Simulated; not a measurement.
Equation of state of antimony, simple cubic

The calculation used DFT, LDA (PW92), plane waves (420 eV) with PAW, scalar-relativistic. (PAW data from PBE, frozen cores regenerated.)

The cell is scaled uniformly from the relaxed one, with fractional coordinates and shape fixed. Energies are extrapolated to zero smearing, pressures are those at the given smearing. Magnetic state: spin not included.

```csv
V (Å³/atom),E − E₀ (meV/atom),P (GPa)
24.689,106.4,11.43
25.811,44.1,6.78
26.934,10.8,3.12
28.056,0.1,0.23
29.178,7.4,-2.09
30.300,29.1,-3.95
31.423,62.5,-5.46
```

Q: Fit a third-order Birch-Murnaghan equation.

A: V₀ = 28.11 Å³/atom, B₀ = 64 GPa, B₀′ = 4.8.

Run times: 7 timed runs behind this needed 0.87 to 1.4 s of wall time each (median 0.99 s), on 2 threads of Intel Xeon Platinum 8259CL (Skylake/Cascade Lake). The hosts were shared with other jobs. The program was a development build.
